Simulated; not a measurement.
A crystal relaxed with r2SCAN in a PAW code has space group P-4m2 (No. 115) and a = 3.633 Å, c = 9.878 Å.

```tsv
atom	site	x	y	z
N	2g	0.5000	0.0000	0.0919
Xx	1b	0.5000	0.5000	0.0000
Xx	2e	0.0000	0.0000	0.8075
As	2g	0.5000	0.0000	0.6530
Xx	1c	0.5000	0.5000	0.5000
```

With r2SCAN the gap is 0.16 eV and direct, at Γ. With HSE06 the gap is 0.62 eV and direct, at Γ. PBE gives a gap of zero: filled and empty bands touch at Γ. Meshes: r2SCAN 8×8×4, HSE06 4×4×2, PBE 8×8×4.

**Question.** Which element is Xx?
A. In
B. Ga
C. Al
D. B

**Answer.** B. Xx is Ga: an ordered 8-atom cell of Ga2AsN on the zincblende lattice (P-4m2). Around N lie 4 Ga at 2.03–2.07 Å; around Ga lie 4 N at 2.03 Å; around Ga lie 2 N at 2.07 Å and 2 As at 2.37 Å; around As lie 4 Ga at 2.36–2.37 Å; around Ga lie 4 As at 2.36 Å.

No spin polarisation. The prototype was imposed, so other structures may be more stable.

Spin-orbit coupling is left out.

The meshes of the hybrids are coarse, so their gaps aren't converged to the digits shown.

Timing: 5 timed runs behind this (inputs of 8 atoms) needed 20 to 96 s of wall time each (median 46 s), on 4 threads of Arm Neoverse V1. The hosts were shared with other jobs. The program was a development build.
